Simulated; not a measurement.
Theory: DFT PBE, scalar-relativistic, plane waves, PAW. Cutoff 420 eV, Γ-centred meshes of about 0.25 Å⁻¹ or finer for metals and 0.3 Å⁻¹ for insulators (2π included), Gaussian smearing. No spin polarisation.

Relaxed structures of KH2Cl3, with energies over the first row. Coordination counts Cl atoms around H and K (those within 1.25 times the shortest such distance or 1.15 times the sum of covalent radii, 1.27 where that leaves under three; a plus sign parts nearer from farther groups; a slash parts the counts of unlike sites).

| # | form | sites | V (Å³/atom) | coordination | ΔE (meV/atom) |
| --- | --- | --- | --- | --- | --- |
| 1 | Imm2 | K 2b; H 4d; Cl 4d, 2a | 25.6 | K 2+6, H 1 | 0 |
| 2 | P1 | K 1a; H 1a, 1a; Cl 1a, 1a, 1a | 30.3 | K 6, H 1/1+1 | 27 |
| 3 | C2/m | K 2a; H 4i; Cl 4i, 2b | 29.5 | K 6, H 1 | 28 |
| 4 | Cmcm | K 4c; H 8f; Cl 8f, 4c | 26.1 | K 9, H 1 | 29 |
| 5 | I4/mmm | K 2a; H 4e; Cl 4e, 2b | 27.7 | K 2+4, H 1 | 99 |

A further structure, relaxed alike:

```cif
data_structure
_symmetry_space_group_name_H-M 'R-3m:H'
_symmetry_Int_Tables_number 166
_cell_length_a 5.8635
_cell_length_b 5.8635
_cell_length_c 15.5142
_cell_angle_alpha 90.000
_cell_angle_beta 90.000
_cell_angle_gamma 120.000
_cell_volume 461.93
loop_
_atom_site_label
_atom_site_type_symbol
_atom_site_symmetry_multiplicity
_atom_site_Wyckoff_symbol
_atom_site_fract_x
_atom_site_fract_y
_atom_site_fract_z
_atom_site_occupancy
K1 K 3 a 0.00000 0.00000 0.00000 1
H1 H 6 c 0.66667 0.33333 0.71649 1
Cl1 Cl 6 c 0.33333 0.66667 0.96007 1
Cl2 Cl 3 b 0.66667 0.33333 0.83333 1
```

Question: Place it among the others.

Answer: It falls between rows 4 and 5, 74 meV/atom above row 1, with space group R-3m (No. 166) and 25.7 Å³/atom. The shortest distance is 1.39 Å (H–Cl) in this cell and 1.39 Å (H–Cl) in row 1. Around K lie 6 Cl at 3.44 Å, 6 H at 3.47 Å and 6 Cl at 4.26 Å; H has 1 Cl at 1.39 Å, 1 Cl at 1.81 Å, 3 Cl at 3.39 Å and 3 K at 3.47 Å; Cl on a site of symmetry 3m has 1 H at 1.39 Å, 1 Cl at 3.21 Å, 3 H at 3.39 Å and 3 K at 3.44 Å; Cl on a site of symmetry -3m is surrounded by 2 H at 1.81 Å.

Weakly bound directions are ill-defined at this level, which has no dispersion term (P1, C2/m, R-3m, I4/mmm), and this can change margins and order among such cells. With hydrogen, zero-point motion can shift such differences by 10 meV/atom or more. With atoms moved at random, row 1, row 2 and row 3 came back. Row 4, row 5 and the further cell had no clear such test and can be saddle points.

Wall times, where recorded: PBE cell relaxation (6 runs, 6 to 12 atoms), 22 s to 3.1 min each on one thread; PBE phonon run, 11 min on 3 threads. They ran on Intel Xeon Platinum 8488C (Sapphire Rapids). Launch command of the longest: `dft run input.yaml --threads 3 --pin off --max-ram 7680MiB --backend cpu --events-out ev --progress --plain --runs-dir out`. Each time covers all that its run computed. The hosts were shared with other jobs. The program was a development build.
